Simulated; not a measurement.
input.yaml

```yaml
crystal:
  lattice:
    - [2.7505166939, 0.0, 0.0]
    - [-1.3752583469, 2.3820173304, 0.0]
    - [0.0, 0.0, 8.9831875222]
  atoms:
    - { symbol: Re, position: [0.0, 0.0, 0.0] }
    - { symbol: Re, position: [0.0, 0.0, 0.5] }
    - { symbol: Re, position: [0.3333333333, 0.6666666667, 0.25] }
    - { symbol: Re, position: [0.6666666667, 0.3333333333, 0.75] }
hamiltonian:
  xc: lda
  pseudopotentials:
    kind: paw
    paw:
      Re: "pseudopotentials/Re.paw"
basis:
  ecutwfc: 420
  fft_grid_basis: typed
kpoints:
  mp_grid: { grid: [13, 13, 4], shift: [0, 0, 0] }
magnetization:
  spin_polarized: false
scf:
  occupations: { method: fermi_dirac, width: 0.1 }
relax:
  max_steps: 60
  f_tol: 0.01
  cell: {}
```

Output

```
Warning: the record states the generating functional pbe (its physics header spells it `PBE`), which answers neither for hamiltonian.xc's functional nor for the lda family's — results may be inconsistent (PPs are generated against a specific XC)
Engine: dft, aarch64-unknown-linux-gnu
Pseudopotentials: kind: paw
Pseudopotential: Re, paw, valence charge 15, recommended cutoff 420 eV (normal) 
Functional definition: SPW92
  exchange = slater_x
  correlation = pw_c
Crystal: 4 atoms, lattice volume = 58.856 Å³
Basis set: ecut = 420 eV, 1153 PW (Γ)
Bands: 36, of which v1, the nominal top of the filled ones, is band 30 counted from 1 (29 counted from 0)
Symmetry: 24 space group operations
Space group: P63/mmc (ITA 194), of the structure as read, at distance tolerance 3.9e-5 Å
k-points: 63 of 676
Non-local potential: Re, projectors of the file, l = 0: 3, l = 1: 2, l = 2: 2, l = 3: 1
PAW form: soft (Blöchl's): semilocal exchange-correlation on the pseudo side does not see the compensation charge
PAW frozen core: Re, regenerated for the run's functional, and the local potential with it (the file was generated under x = pbe(κ = 0.804, μ = 0.2195149727645171), c = pbe(β = 0.06672455060314922))
PAW one-centre angular grid: Re, 590 points (default); XC on 64 Gauss nodes
Initial density: superposition of atomic densities (neutral atoms: chi_scale 0, normalization atom), corrected by the library's trained network
Initial wavefunctions: pseudopotential atomic-orbital guess
Functional: x = slater, c = lda
SCF iter   1: F=—  HF=-42430.596027 eV  |F-HF|=—  |Δ(HF+E_count)|=         —  Δρ=1.07e-2  dr2=4.41e-2  ethr=1.77e-3  ⟨swp⟩=5.0  Hψ=7766  notcnv=0
SCF iter   2: F=—  HF=-42430.590615 eV  |F-HF|=—  |Δ(HF+E_count)|=   5.41e-3  Δρ=5.82e-3  dr2=1.16e-2  ethr=7.36e-5  ⟨swp⟩=1.5  Hψ=2844  notcnv=0
SCF iter   3: F=—  HF=-42430.588362 eV  |F-HF|=—  |Δ(HF+E_count)|=   2.25e-3  Δρ=6.80e-4  dr2=1.99e-4  ethr=1.93e-5  ⟨swp⟩=2.0  Hψ=3073  notcnv=0
SCF iter   4: F=—  HF=-42430.588329 eV  |F-HF|=—  |Δ(HF+E_count)|=   3.34e-5  Δρ=8.21e-5  dr2=3.55e-6  ethr=3.32e-7  ⟨swp⟩=2.3  Hψ=2957  notcnv=0
SCF iter   5: F=—  HF=-42430.588331 eV  |F-HF|=—  |Δ(HF+E_count)|=   1.94e-6  Δρ=2.24e-5  dr2=3.64e-7  ethr=5.91e-9  ⟨swp⟩=2.3  Hψ=3376  notcnv=0
SCF iter   6: F=-42430.588331 eV  HF=-42430.588331 eV  |F-HF|=1.91e-9  |Δ(HF+E_count)|=   6.97e-8  Δρ=3.20e-6  dr2=4.51e-9  ethr=1.67e-10  ⟨swp⟩=4.0  Hψ=7280  notcnv=0
SCF 1 converged in 6 iterations: F = -42430.588331 eV  dr2 = 4.51e-9
relax step   1: F+E_penalty+E_count = -42430.58833054 eV  Δ(F+E_penalty+E_count) = +0.000e0 eV  max|allowed force component| = 3.701e-17 eV/Å  Δτ_max = 0.0000 Å  P = -10.034 GPa  Ω = 58.856 Å³  (6 SCF iters, dr2 threshold 1.00e-7 eV, accepted)
Crystal: 4 atoms, lattice volume = 53.933 Å³
...
SCF converged after 8 iterations
Free energy (F): -42430.649890 eV
Harris-Foulkes:  -42430.649890 eV  (|F-HF|=1.46e-11)
Internal energy: -42430.560632 eV  (E = F + TS)
E sigma→0 (E₀):  -42430.605261 eV
Entropy (-TS):   -0.089258 eV (-22.315 meV/atom)
Fermi energy:    24.481765 eV
--- Per-component energies (eV) ---
  E_band       = -264.277150
  E_kinetic    = 2174.967971
  E_local      = -2969.373431  (includes V_loc(G=0)·N_el)
  E_nonlocal   = 215.835196
  E_hartree    = 1065.976141
  E_xc         = -1606.848638
  E_vxc        = -1223.021253  (∫ρ·V_xc dr)
  E_paw        = -33607.656764  (= ΣΔE_a)
  E_vpaw       = -594.637592  (= ΣTr[D̂ρ^β])
  E_aug_tail   = -0.000323  (compensation charges beyond the density's cutoff)
  E_ewald      = -7704.737088
  E_core_change = 1.276305  (= ΣΔE_core)
  E_smearing   = -0.089258  (= −TS)
  E_closure    = 0.000000  (closes the sum)
  Σ components = -42430.649890   (vs F -42430.649890, Δ=0.00e0)
--- Forces (eV/Å), atoms counted from 1 ---
  atom   1  Re    -0.00000000    -0.00000000     0.00000000
  atom   2  Re     0.00000000    -0.00000000     0.00000000
  atom   3  Re     0.00000000    -0.00000000     0.00000000
  atom   4  Re     0.00000000     0.00000000     0.00000000
  max |Σ_I F_I| component: 2.78e-17 eV/Å
--- Stress (GPa, compression-positive) ---
       -0.000644       0.000000       0.000000
        0.000000      -0.000644       0.000000
        0.000000       0.000000      -0.016806
  P = ⅓ Tr σ = -0.0060 GPa (-0.060 kbar)
--- Band table (eV; the first three rows and the last of 63) ---
  k-point 0: bands = ["-55.3932", "-55.3417", "-55.2979", "-55.2457", "-17.9694", "-17.3513", "-17.2517", "-16.8036", "-16.8036", "-16.7077", "-16.7077", "-16.7064", "-16.7064", "-16.6088", "-16.6088", "-16.5827", "14.3728", "16.7539", "16.8252", "17.5856", "21.8708", "21.9695", "22.4122", "22.4122", "22.4470", "22.4470", "22.7844", "23.1533", "23.1533", "23.2801", "23.2801", "25.0827", "25.0827", "25.1790", "25.9793", "25.9793"]
  k-point 1: bands = ["-55.3882", "-55.3545", "-55.2850", "-55.2508", "-17.9204", "-17.5665", "-17.0291", "-16.7963", "-16.7963", "-16.7442", "-16.7442", "-16.6696", "-16.6696", "-16.6392", "-16.6163", "-16.6163", "14.5682", "15.9347", "17.3807", "17.6004", "21.9929", "22.4075", "22.4792", "22.4792", "22.5231", "22.5231", "22.6543", "23.0306", "23.0306", "23.1435", "23.1435", "24.6343", "25.2723", "25.2723", "25.9233", "25.9233"]
  k-point 2: bands = ["-55.3740", "-55.3740", "-55.2652", "-55.2652", "-17.7797", "-17.7797", "-16.7979", "-16.7979", "-16.7755", "-16.7755", "-16.7755", "-16.7755", "-16.6377", "-16.6377", "-16.6377", "-16.6377", "15.1234", "15.1234", "17.5899", "17.5899", "22.3312", "22.3312", "22.6134", "22.6134", "22.6134", "22.6134", "22.9218", "22.9218", "22.9218", "22.9218", "23.4634", "23.4634", "25.6505", "25.6505", "25.6505", "25.6505"]
  k-point 62: bands = ["-55.2498", "-55.2498", "-55.2044", "-55.2044", "-17.6615", "-17.6615", "-17.5822", "-17.5822", "-17.3847", "-17.3847", "-17.3091", "-17.3091", "-16.9797", "-16.9797", "-16.8915", "-16.8915", "19.1871", "19.1871", "19.8261", "19.8261", "20.4921", "20.4921", "20.7053", "20.7053", "22.2074", "22.2074", "22.2449", "22.2449", "24.3477", "24.3477", "25.5632", "25.5632", "27.6637", "27.6637", "28.3704", "28.3704"]
--- Relaxed structure (5 steps of the walk, 4 accepted, 1 SCFs on fresh bases) ---
  F+E_penalty+E_count = -42430.64989047 eV   max|allowed force component| = 2.776e-17 eV/Å   (the final SCF, on the basis selected at the relaxed cell)
  cell:  # Å, volume = 57.3234 Å³
    - [2.7394178145158397, -2.8751059613805097e-11, 0.0]
    - [-1.3697089072330206, 2.37240541896474, 0.0]
    - [0.0, 0.0, 8.82033375663361]
  atoms:
    - { symbol: Re, position: [-1.007387297725583e-34, -8.495870489872314e-35, 1.6749430704125392e-37] }
    - { symbol: Re, position: [-1.0793077926587899e-34, -7.527320198608392e-35, 0.49999999999999994] }
    - { symbol: Re, position: [0.33333333333333326, 0.6666666666666666, 0.24999999999999997] }
    - { symbol: Re, position: [0.6666666666666667, 0.3333333333333333, 0.75] }
```

Time and hardware: the run behind this (4 atoms in its input) took 14 s (wall time) on 2 threads (processor not recorded). The program was a development build.
